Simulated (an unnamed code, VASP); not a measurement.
# GeH: VASP beside the unnamed code

Contents of POSCAR:

```
GeH
1.0
    3.9475680000      0.0000000000      0.0000000000
   -1.9737840000      3.4186970000      0.0000000000
    0.0000000000      0.0000000000      5.5657620000
Ge H
2 2
Direct
    0.3333000000      0.6667000000      0.0750000000
    0.6667000000      0.3333000000      0.9250000000
    0.3333000000      0.6667000000      0.3379630000
    0.6667000000      0.3333000000      0.6620370000
```

Contents of INCAR.step1:

```
SYSTEM = GeH
PREC = Accurate
ENCUT = 520
ISMEAR = 0
SIGMA = 0.1466
LREAL = .FALSE.
LASPH = .TRUE.
NELM = 80
NBANDS = 23
GGA = PE
ALGO = Normal
EDIFF = 1E-4
LWAVE = .TRUE.
LCHARG = .FALSE.
```

File INCAR.step2:

```
SYSTEM = GeH
PREC = Accurate
ENCUT = 520
EDIFF = 1E-6
ISMEAR = 0
SIGMA = 0.1466
LREAL = .FALSE.
LASPH = .TRUE.
NELM = 80
ALGO = Normal
ISIF = 2
LWAVE = .FALSE.
LCHARG = .FALSE.
METAGGA = R2SCAN
LMIXTAU = .TRUE.
NBANDS = 23
ISTART = 1
```

Contents of KPOINTS:

```
regular mesh
0
G
  5 5 3
  0 0 0
```

Input for the unnamed code:

```yaml
crystal:
  lattice:
    - [3.947568, 0.0, 0.0]
    - [-1.973784, 3.418697, 0.0]
    - [0.0, 0.0, 5.565762]
  atoms:
    - { symbol: Ge, position: [0.3333, 0.6667, 0.075] }
    - { symbol: Ge, position: [0.6667, 0.3333, 0.925] }
    - { symbol: H, position: [0.3333, 0.6667, 0.337963] }
    - { symbol: H, position: [0.6667, 0.3333, 0.662037] }
  symmetry: { tolerance: 0.0003 }
kpoints:
  mp_grid: { grid: [5, 5, 3], shift: [0, 0, 0] }
magnetization:
  spin_polarized: false
scf:
  occupations: { method: gaussian, width: 0.1466 }
  eigensolver: { kind: davidson }
hamiltonian:
  pseudopotentials: { kind: paw }
  xc: r2scan
basis:
  ecutwfc: 500
  precision: f64
output:
  forces: true
  stress: true
  eigenvalues: true
```

The cell was built by a generator and needn't be a form met in nature.

Alike in both runs: task single point; functional r2SCAN; k mesh 5 × 5 × 3; occupations gaussian, width 0.1466 eV; no spin polarisation.

```csv
,VASP,unnamed code
version,VASP 6.6.1,unnamed code
potentials or method,"VASP PAW PBE potentials, release 64 (Ge_d, H)",PAW plane waves
plane-wave cutoff (eV),520,500
valence electrons in the cell,30,30
```

VASP gave:

* gap on the k mesh at the Fermi level (eV): 1.76
* pressure (GPa): 3.0
* largest component of the traceless stress (GPa): 3.85
* rms of the force components (eV/Å): 0.904

Task: Estimate the unnamed code's values.

Result: gap on the k mesh at the Fermi level (eV): 1.79; pressure (GPa): 2.9; largest component of the traceless stress (GPa): 3.77; rms of the force components (eV/Å): 0.893.

Atom by atom the forces differ by 0.013 eV/Å (rms over components). The unnamed code warned: «structure_snapped_to_symmetry».

Caveats: the PAW data sets were made with another functional, which shifts forces and pressure a little (VASP); an odd mesh through Γ misses points on the zone boundary, where band edges often lie. r2SCAN opens gaps a little over a GGA but as a rule still falls short of measured ones.

Cost of the runs:

- unnamed code: 4.4 s of wall time on 1 thread of an Arm Neoverse V2, started by `dft run input.yaml --threads 1 --pin off --max-ram 2560MiB --backend cpu --events-out ev --progress --plain --runs-dir out`.

Each time is that of a single run on a host shared with other jobs, which can slow it. A time includes anything else that the run computed. The unnamed code was a development build.
